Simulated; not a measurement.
Theory: DFT PBE, scalar-relativistic, plane waves, PAW. Cutoff 420 eV, Γ-centred meshes of about 0.25 Å⁻¹ or finer for metals and 0.3 Å⁻¹ for insulators (2π included), Gaussian smearing. No spin polarisation.

A search over trial structures of Sr5AlO2 gave this relaxed cell.

```cif
data_structure
_symmetry_space_group_name_H-M 'Cmmm'
_symmetry_Int_Tables_number 65
_cell_length_a 5.2155
_cell_length_b 15.6883
_cell_length_c 5.3575
_cell_angle_alpha 90.000
_cell_angle_beta 90.000
_cell_angle_gamma 90.000
_cell_volume 438.36
loop_
_atom_site_label
_atom_site_type_symbol
_atom_site_symmetry_multiplicity
_atom_site_Wyckoff_symbol
_atom_site_fract_x
_atom_site_fract_y
_atom_site_fract_z
_atom_site_occupancy
Sr1 Sr 4 j 0.50000 0.66896 0.50000 1
Sr2 Sr 4 i 0.00000 0.64528 0.00000 1
Sr3 Sr 2 c 0.50000 0.00000 0.50000 1
Al1 Al 2 a 0.00000 0.00000 0.00000 1
O1 O 4 j 0.50000 0.83553 0.50000 1
```

Q: Does it survive phonon and random-displacement tests?

A: As far as tested, yes. The phonons on a 2×2×1 q mesh of the computed 8-atom cell show no imaginary mode. (Phonon run: 6×6×6 k mesh, Gaussian smearing of 0.10 eV.) After random moves of the atoms it relaxes back. The optical modes at Γ run from 69 to 280 cm⁻¹, and the highest mode on the mesh lies at 292 cm⁻¹. Sr on a site of symmetry m2m is surrounded by 3 O at 2.61 Å, 10 Sr at 3.64–3.96 Å and 2 Al at 3.77 Å; Sr on a second site of symmetry m2m has 2 O at 2.70 Å, 2 Al at 3.46 Å, 2 Sr at 3.52 Å, 6 Sr at 3.76–3.96 Å and 2 Sr at 4.19 Å; Al is surrounded by 4 Sr at 3.46 Å and 8 Sr at 3.74–3.77 Å; O is surrounded by 6 Sr at 2.58–2.70 Å; 1 more site not described. The phonon run warned that its eigensolver hadn't fully converged.

An odd number of electrons in the primitive cell allows no gap without spin; a larger cell or a magnetic state could open one. Phonons of metals hang on the k mesh and the smearing.

Wall-clock times, where recorded: PBE cell relaxation (8 atoms), 2.9 min on one thread; PBE phonon run, 17 min on 3 threads. They ran on AMD EPYC 7R43 (Zen 3). Launch command of the longer: `dft run input.yaml --threads 3 --pin off --max-ram 7680MiB --backend cpu --events-out ev --progress --plain --runs-dir out`. Each time covers all that its run computed. The hosts were shared with other jobs. The program was a development build.
